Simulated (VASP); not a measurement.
# PbSe (Fm-3m) in VASP: notebook

One crystal, PbSe, is run at these levels: PBEsol; tasks: relaxation of cell and atoms.

All numbers are computed with VASP 6.6.1; they aren't measurements. Logs are shortened: lines on timing, memory, paths and dates and some standing lists are left out, and cuts for length are marked.

### Step 1. The crystal as given

Symmetry: Fm-3m, No. 225, cubic system. The conventional cell has a = 6.121 Å, b = 6.121 Å, c = 6.121 Å, α = 90.00°, β = 90.00°, γ = 90.00°. Se (site symmetry m-3m) has 6 Pb at 3.06 Å as nearest neighbours. Around Pb (site symmetry m-3m) lie 6 Se at 3.06 Å.

The cell was built by a generator and needn't be a form met in nature.

### Step 2. Relaxation of cell and atoms, PBEsol

Input file INCAR:

```
ALGO = Normal ; EDIFF = 1E-6
EDIFFG = -0.01 ; ENCUT = 600
GGA = PS ; IBRION = 2
ISIF = 3 ; ISMEAR = 0
LASPH = True ; LCHARG = False
LREAL = False ; LWAVE = False
NELM = 80 ; NSW = 90
PREC = Accurate ; SIGMA = 0.03
```

Input file KPOINTS:

```
k-points
0
Gamma
  8 8 8
```

Input file POSCAR:

```
PbSe
1.0
    0.0000000000      3.0606500000      3.0606500000
    3.0606500000      0.0000000000      3.0606500000
    3.0606500000      3.0606500000      0.0000000000
Se Pb
1 1
Direct
    0.5000000000      0.5000000000      0.5000000000
    0.0000000000      0.0000000000      0.0000000000
```

Potentials or basis: VASP PAW PBE potentials, release 64 (Se, Pb_d).

Launch:

```
cat potpaw_PBE.64/Se/POTCAR potpaw_PBE.64/Pb_d/POTCAR > POTCAR
mpirun -np 1 vasp_std > vasp.out
```

OUTCAR:

```text
EDIFF = 1E-6
   EDIFFG = -0.01
   ENCUT = 600
   GGA = PS
   IBRION = 2
   ISIF = 3
   ISMEAR = 0
   LASPH = True
   LREAL = False
   NELM = 80
   NSW = 90
   PREC = Accurate

 ion  position               nearest neighbor table
   1  0.500  0.500  0.500-   2 3.06   2 3.06   2 3.06   2 3.06   2 3.06   2 3.06
   2  0.000  0.000  0.000-   1 3.06   1 3.06   1 3.06   1 3.06   1 3.06   1 3.06

  LATTYP: Found a face centered cubic cell.
 ALAT       =     6.1213000000

  Lattice vectors:

 A1 = (   0.0000000000,   3.0606500000,   3.0606500000)
 A2 = (   3.0606500000,   0.0000000000,   3.0606500000)
 A3 = (   3.0606500000,   3.0606500000,   0.0000000000)

Analysis of symmetry for initial positions (statically):
=====================================================================
 Subroutine PRICEL returns:
 Original cell was already a primitive cell.

 Routine SETGRP: Setting up the symmetry group for a
 face centered cubic supercell.

 Subroutine GETGRP returns: Found 48 space group operations
 (whereof 48 operations were pure point group operations)
 out of a pool of 48 trial point group operations.

The static configuration has the point symmetry O_h .

Analysis of symmetry for dynamics (positions and initial velocities):
=====================================================================
 Subroutine PRICEL returns:
 Original cell was already a primitive cell.

 Routine SETGRP: Setting up the symmetry group for a
 face centered cubic supercell.

 Subroutine GETGRP returns: Found 48 space group operations
 (whereof 48 operations were pure point group operations)
 out of a pool of 48 trial point group operations.

The dynamic configuration has the point symmetry O_h .

 Subroutine INISYM returns: Found 48 space group operations
 (whereof 48 operations are pure point group operations),
 and found     1 'primitive' translations

----------------------------------------------------------------------------------------

                                     Primitive cell

  volume of cell :      57.3418

  direct lattice vectors                    reciprocal lattice vectors
     0.000000000  3.060650000  3.060650000    -0.163363991  0.163363991  0.163363991
     3.060650000  0.000000000  3.060650000     0.163363991 -0.163363991  0.163363991
     3.060650000  3.060650000  0.000000000     0.163363991  0.163363991 -0.163363991

  length of vectors
     4.328412740  4.328412740  4.328412740     0.282954733  0.282954733  0.282954733

  position of ions in fractional coordinates (direct lattice)
     0.500000000  0.500000000  0.500000000
     0.000000000  0.000000000  0.000000000

  ion indices of the primitive-cell ions
   primitive index   ion index
                 1           1
                 2           2

----------------------------------------------------------------------------------------

 KPOINTS: k-points

Automatic generation of k-mesh.
 Grid dimensions read from file:
 generate k-points for:    8    8    8

 Generating k-lattice:

  Cartesian coordinates                     Fractional coordinates (reciprocal lattice)
    -0.020420499  0.020420499  0.020420499     0.125000000  0.000000000  0.000000000
     0.020420499 -0.020420499  0.020420499     0.000000000  0.125000000  0.000000000
     0.020420499  0.020420499 -0.020420499     0.000000000  0.000000000  0.125000000

  Length of vectors
     0.035369342  0.035369342  0.035369342

  Shift w.r.t. Gamma in fractional coordinates (k-lattice)
     0.000000000  0.000000000  0.000000000

 Subroutine IBZKPT returns following result:
 ===========================================

 Found     29 irreducible k-points:

 Following reciprocal coordinates:
            Coordinates               Weight
  0.000000  0.000000  0.000000      1.000000
  0.125000  0.000000  0.000000      8.000000
  0.250000  0.000000  0.000000      8.000000
  0.375000  0.000000  0.000000      8.000000
  0.500000  0.000000  0.000000      4.000000
  0.125000  0.125000  0.000000      6.000000
[... 16 lines left out ...]
  0.500000  0.250000  0.125000     48.000000
 -0.375000  0.250000  0.125000     24.000000
 [... further k-points ...]
   k-points           NKPTS =     29   k-points in BZ     NKDIM =     29   number of bands    NBANDS=     14
   number of dos      NEDOS =    301   number of ions     NIONS =      2
   total plane-waves  NPLWV =  46656
   dimension x,y,z NGX =    36 NGY =   36 NGZ =   36
   dimension x,y,z NGXF=    72 NGYF=   72 NGZF=   72
   ions per type =               1   1
   NGX,Y,Z   is equivalent  to a cutoff of  13.83, 13.83, 13.83 a.u.
   NGXF,Y,Z  is equivalent  to a cutoff of  27.65, 27.65, 27.65 a.u.
 SYSTEM =  unknown system
   PREC   = accura    normal or accurate (medium, high low for compatibility)
   ISTART =      0    job   : 0-new  1-cont  2-samecut
   ICHARG =      2    charge: 1-file 2-atom 10-const
   ISPIN  =      1    spin polarized calculation?
   LNONCOLLINEAR =      F non collinear calculations
   LSORBIT =      F    spin-orbit coupling
   LASPH  =      T    aspherical Exc in radial PAW
   ENCUT  =  600.0 eV  44.10 Ry    6.64 a.u.   8.64  8.64  8.64*2*pi/ulx,y,z
   NELM   =     80;   NELMIN=  2; NELMDL= -5     # of ELM steps
   EDIFF  = 0.1E-05   stopping-criterion for ELM
   LREAL  =      F    real-space projection
   EDIFFG = -.1E-01   stopping-criterion for IOM
   NSW    =     90    number of steps for IOM
   IBRION =      2    ionic relax: 0-MD 1-quasi-New 2-CG
   NFREE  =      1    steps in history (QN), initial steepest desc. (CG)
   ISIF   =      3    stress and relaxation
   ISYM   =      2    0-nonsym 1-usesym 2-fastsym
   POTIM  = 0.5000    time-step for ionic-motion
   TEBEG  =    0.0;   TEEND  =   0.0 temperature during run
   PSTRESS=    0.0 pullay stress
   NELECT =      20.0000    total number of electrons
   NUPDOWN=      -1.0000    fix difference up-down
   EMIN   =  10.00;   EMAX   =-10.00  energy-range for DOS
   EFERMI =   0.00;   METHOD = LEGACY
   ISMEAR =     0;   SIGMA  =   0.03  broadening in eV -4-tet -1-fermi 0-gaus
   EFERMI_NEDOS =   21; number of points for ismear=-14 and -15
   IALGO  =     38    algorithm
   IMIX   =      4    mixing-type and parameters
     AMIX     =   0.40;   BMIX     =  1.00
     AMIX_MAG =   1.60;   BMIX_MAG =  1.00
  volume/ion in A,a.u.               =      28.67       193.48
  Fermi-wavevector in a.u.,A,eV,Ry     =   1.152377  2.177676 18.068159  1.327972
  Thomas-Fermi vector in A             =   2.289028
   LORBIT       =      0    0 simple, 1 ext, 2 COOP (PROOUT), +10 PAW based schemes
   GGA     = PS    functional components
   LHFCALC =     F    Hartree Fock is set to
   AEXX    =    0.0000 exact exchange contribution
   IVDW    =     0    specifies the selected vdW correction
   LEPSILON=     F    determine dielectric tensor
   LRPA    =     F    only Hartree local field effects (RPA)
 conjugate gradient relaxation of ions
 non-spin polarized calculation
 Gauss-broadening in eV      SIGMA  =   0.03
  energy-cutoff  :      600.00
  volume of cell :       57.34
 maximum number of plane-waves:      1930
   NGX = 17   NGY = 17   NGZ = 17

--------------------------------------- Ionic step        1  -------------------------------------------

 number of electron      20.0000001 magnetization

 Free energy of the ion-electron system (eV)
  ---------------------------------------------------
  ext. energy  EPLUGINS =         0.00000000
  ---------------------------------------------------
  free energy    TOTEN  =        -8.91710570 eV

  energy without entropy =       -8.91710570  energy(sigma->0) =       -8.91710570

------------------------ aborting loop because EDIFF is reached ----------------------------------------

  FORCE on cell =-STRESS in cart. coord.  units (eV):
  Direction    XX          YY          ZZ          XY          YZ          ZX
  --------------------------------------------------------------------------------------
  -------------------------------------------------------------------------------------
  Total       -0.1651593     -0.1651593     -0.1651593      0.0000000      0.0000000     -0.0000000
  in kB       -4.6146919     -4.6146919     -4.6146919      0.0000000      0.0000000     -0.0000000
  external PRESSURE =      -4.6146919 kB  Pullay stress =       0.0000000 kB
[... 57 lines left out ...]
  energy  without entropy=       -8.9176885193  energy(sigma->0) =       -8.91768861

--------------------------------------- Ionic step        3  -------------------------------------------

 number of electron      20.0000000 magnetization

 Free energy of the ion-electron system (eV)
  ---------------------------------------------------
  ext. energy  EPLUGINS =         0.00000000
  ---------------------------------------------------
  free energy    TOTEN  =        -8.91780034 eV

  energy without entropy =       -8.91780028  energy(sigma->0) =       -8.91780031

 E-fermi :   5.1098     XC(G=0):  -9.7583

 val. band max:        5.0228849756   @ k =   0.5000   0.0000   0.0000
 cond. band min:       5.1967865486   @ k =   0.5000   0.0000   0.0000
 fundamental gap:      0.1739015730
 Fermi energy:         5.1098359898

 k-point     1 :       0.0000    0.0000    0.0000
  band No.  band energies     occupation
      1     -11.7440      2.00000
      2     -11.7440      2.00000
      3     -11.7440      2.00000
      4     -11.7428      2.00000
      5     -11.7428      2.00000
      6      -8.6632      2.00000
      7      -1.3020      2.00000
      8       3.1070      2.00000
      9       3.1070      2.00000
     10       3.1070      2.00000
     11       9.7118      0.00000
     12       9.7118      0.00000
     13       9.7118      0.00000
     14      11.4461      0.00000
[... 375 lines left out ...]
 k-point    24 :      -0.3750    0.2500    0.1250
  band No.  band energies     occupation
      1     -11.8042      2.00000
      2     -11.7556      2.00000
      3     -11.7329      2.00000
      4     -11.7222      2.00000
      5     -11.7062      2.00000
      6      -7.3629      2.00000
      7      -3.5316      2.00000
      8       1.6914      2.00000
      9       2.0801      2.00000
     10       4.1833      2.00000
     11       6.3315      0.00000
     12       8.4111      0.00000
     13       9.1059      0.00000
     14      12.5377      0.00000

 [... further k-points ...]

------------------------ aborting loop because EDIFF is reached ----------------------------------------

  FORCE on cell =-STRESS in cart. coord.  units (eV):
  Direction    XX          YY          ZZ          XY          YZ          ZX
  --------------------------------------------------------------------------------------
  -------------------------------------------------------------------------------------
  Total        0.0003178      0.0003178      0.0003178      0.0000000      0.0000000     -0.0000000
  in kB        0.0089562      0.0089562      0.0089562      0.0000000      0.0000000     -0.0000000
  external PRESSURE =       0.0089562 kB  Pullay stress =       0.0000000 kB
[... 17 lines left out ...]
  FREE ENERGIE OF THE ION-ELECTRON SYSTEM (eV)
  ---------------------------------------------------
  free  energy   TOTEN  =        -8.9178003363 eV

  energy  without entropy=       -8.9178002769  energy(sigma->0) =       -8.91780031

 reached required accuracy - stopping structural energy minimisation
```

Run time: 63 s. Hardware: 1 thread of Intel Xeon Platinum 8175M at 2.50GHz (Skylake/Cascade Lake), shared host; peak memory 0.21 GiB.

What came out:

```
Free energy                            : -8.9178 eV
Relaxed volume                         : 28.43 Å³/atom
Relaxed cell                           : a = 4.316 Å, b = 4.316 Å, c = 4.316 Å, α = 60.00°, β = 60.00°, γ = 60.00°
Space group after relaxing (to 0.05 Å) : Fm-3m (No. 225)
Energy gained by relaxing              : 0.3 meV/atom
Ionic steps                            : 3
Pressure after relaxing                : 0.0 GPa
Band gap on the k mesh                 : 0.17 eV, direct
```

The path:
```
step  energy change (eV)  largest force (eV/Å)  pressure (GPa)  volume (Å³)
   1              0.0000                0.0000           -0.46        57.34
   2             -0.0006                0.0000            0.19        56.66
   3             -0.0007                0.0000            0.00        56.86
```

Final structure:
```cif
data_structure
_symmetry_space_group_name_H-M 'P 1'
_symmetry_Int_Tables_number 1
_cell_length_a 4.3162
_cell_length_b 4.3162
_cell_length_c 4.3162
_cell_angle_alpha 60.000
_cell_angle_beta 60.000
_cell_angle_gamma 60.000
_cell_volume 56.86
loop_
_atom_site_label
_atom_site_type_symbol
_atom_site_fract_x
_atom_site_fract_y
_atom_site_fract_z
_atom_site_occupancy
Se1 Se 0.50000 0.50000 0.50000 1
Pb1 Pb 0.00000 0.00000 0.00000 1
```

Caveat: the PAW data sets were made with another functional, which shifts forces and pressure a little; spin-orbit coupling is left out, which as a rule narrows the gap of such compounds by several tenths of an eV. A k mesh can miss the band edges.

(Part 1 of 2 ends here.)
